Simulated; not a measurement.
A plane-wave DFT run (scalar-relativistic PAW potentials unless the input names others): input and command.

```yaml
crystal:
  lattice:
    - [0.0, 2.9369696965, 2.9369696965]
    - [2.9369696965, 0.0, 2.9369696965]
    - [2.9369696965, 2.9369696965, 0.0]
  atoms:
    - { symbol: P, position: [0.25, 0.25, 0.25] }
    - { symbol: P, position: [0.75, 0.75, 0.75] }
    - { symbol: Pt, position: [0.0, 0.0, 0.0] }
basis:
  ecutwfc: 420
kpoints:
  mp_grid: { grid: [14, 14, 14] }
hamiltonian:
  xc: pbe
scf:
  occupations: { method: gaussian, width: 0.1 }
  mixing: { algorithm: broyden, beta: 1.5, ndim: 1, preconditioner: none }
  max_iter: 75
output:
  forces: true
  eigenvalues: true
  stress: true
relax:
  adjacent_minimum: "off"
  f_tol: 0.01
  max_steps: 80
  cell: { stress_tol: 0.05 }
```

```bash
dft run input.yaml --threads 1 --pin off --max-ram 2560MiB --backend cpu --events-out ev --progress --plain --runs-dir out
```

Problem. What will the program do with this input?

Solution. The program refuses it, because of mixing far too strong (scf.mixing: not typed → {"algorithm": "broyden", "beta": 1.5, "ndim": 1, "preconditioner": "none"}). Without that key it is accepted.

Abridged log:
```
Error: invalid value for `scf.mixing.beta`: must be finite and in (0, 1]; got 1.5
```